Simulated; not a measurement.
A generator proposed this cell of RbNbTe2.

```
CELL_PARAMETERS angstrom
3.38649 0.00000 0.00000
-1.69325 2.93279 0.00000
0.00000 0.00000 9.15504
ATOMIC_POSITIONS crystal
Rb 0.33333 0.66667 0.50000
Nb 0.33333 0.66667 0.00000
Te 0.66667 0.33333 0.21780
Te 0.66667 0.33333 0.78220
```

Theory: DFT PBE, scalar-relativistic, plane waves, PAW. Cutoff 420 eV; k points 6×6×2 on the computed 4-atom cell (Γ-centred); Gaussian smearing, width 0.10 eV; no spin polarisation.

The zero of energy is the elements' standard structures at the same level; no fitted shifts are applied.

Question: Estimate its pressure, forces and energy as it stands.

Answer: The pressure is 16.0 GPa (the mean over three directions, positive in compression), the largest force is 1.71 eV/Å, and the energy is −0.15 eV/atom against the elements. The shortest distance is 2.79 Å.

Question: How much does it gain on relaxing, and where does it end?

Answer: Relaxing gains about 0.46 eV/atom in 15 ionic steps and ends at −0.612 eV/atom on the finer mesh. The symmetry stays P-6m2 (No. 187). The volume per atom grows by 31.6 %, from 22.7 to 29.9 Å³. The shortest distance goes from 2.79 Å (Nb–Te) to 2.84 Å (Nb–Te). The ratio c/a of the conventional cell changes by a factor of 0.87. Conventional cell: a = 3.893 Å, c = 9.116 Å. Rb has 6 Te at 3.60 Å and 6 Rb at 3.89 Å; Nb is surrounded by 6 Te at 2.84 Å; Te is surrounded by 3 Nb at 2.84 Å, 1 Te at 3.48 Å and 3 Rb at 3.60 Å.

The last run used a 12×12×4 mesh (in the run's order of axes) for its 4-atom cell and Gaussian smearing of 0.02 eV. Spin–orbit coupling, which can matter for Te, is left out. The reference form of Te is held partly by dispersion forces, which this level lacks. The relaxation can't lower the symmetry of the start. A later test with randomly moved atoms came back to the same energy, though modes that don't fit the test's cell weren't probed.

Wall time of the runs with 4 atoms in the input, where recorded: PBE single point, 4 s; PBE cell relaxation (3 runs), 43 to 65 s each. They ran on one thread of Arm Neoverse V1. Launch command: `dft run input.yaml --threads 1 --pin off --max-ram 2048MiB --backend cpu --events-out ev --progress --plain --runs-dir out`. The times give a sense of scale, and aren't a controlled comparison. The hosts were shared, so the times are rough. The program was a development build.
